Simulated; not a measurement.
Method: DFT PBE, scalar-relativistic, plane waves, PAW. All cells share a 420 eV cutoff and Γ-centred k meshes spaced at most about 0.3 Å⁻¹ (about 0.25 or finer for metals, 2π included). Spin is collinear in cells that carry moments; the others ran without spin or lost their moments.

Each guess is relaxed in cell and atoms at zero pressure, on a coarse mesh first where it starts far from rest and then on a converged one. The steps can't lower the symmetry of the start, but it can rise. Energies are static (0 K, no zero-point motion).

Two unrelaxed guesses for TiAsS₃:

A. (collinear spin from parallel moments)

Space group Pm-3m (No. 221). a = 4.625 Å, b = 4.625 Å, c = 4.625 Å, α = 90.00°, β = 90.00°, γ = 90.00°
```tsv
atom	site	symmetry	x	y	z
Ti	1a	m-3m	0.0000	0.0000	0.0000
As	1b	m-3m	0.5000	0.5000	0.5000
S	3c	4/mm.m	0.0000	0.5000	0.5000
```

B. (collinear spin from parallel moments)

Space group Pm-3m (No. 221). a = 4.576 Å, b = 4.576 Å, c = 4.576 Å, α = 90.00°, β = 90.00°, γ = 90.00°
| atom | site | symmetry | x | y | z |
| --- | --- | --- | --- | --- | --- |
| Ti | 1a | m-3m | 0.0000 | 0.0000 | 0.0000 |
| As | 1b | m-3m | 0.5000 | 0.5000 | 0.5000 |
| S | 3d | 4/mm.m | 0.5000 | 0.0000 | 0.0000 |

**Question.** Do they relax into the same structure? If not, which is lower?

**Answer.** No. B ends lower, by 0.39 eV/atom. A: Pm-3m at 19.8 Å³/atom → Pm-3m (cubic perovskite type) at 20.6 Å³/atom; B: Pm-3m at 19.2 Å³/atom → Pm-3m (cubic perovskite type) at 20.5 Å³/atom. Counting S atoms around As and Ti (those within 1.25 times the shortest such distance or 1.15 times the sum of covalent radii, 1.27 where that leaves under three; the shortest distance is added where it exceeds 1.18 times the sum of covalent radii), the end of A has Ti 12 from 3.3 Å, As 6 and the end of B has Ti 6, As 12 from 3.3 Å. End of A. Conventional cell: a = 4.690 Å. Ti is surrounded by 12 S at 3.32 Å; As is surrounded by 6 S at 2.35 Å; S has 2 As at 2.35 Å, 4 Ti at 3.32 Å and 8 S at 3.32 Å. End of B. Conventional cell: a = 4.683 Å. Ti has 6 S at 2.34 Å; As is surrounded by 12 S at 3.31 Å (long against covalent radii, as for large ions); around S lie 2 Ti at 2.34 Å, 4 As at 3.31 Å and 8 S at 3.31 Å.

Ends held by symmetry can be saddle points. Neither end is the lowest form computed: that has space group C2/m (No. 12) and lies 0.64 eV/atom below the better end. Another magnetic order may lie lower. Some candidate types were left out of the draw beforehand, so a known form may be missing.
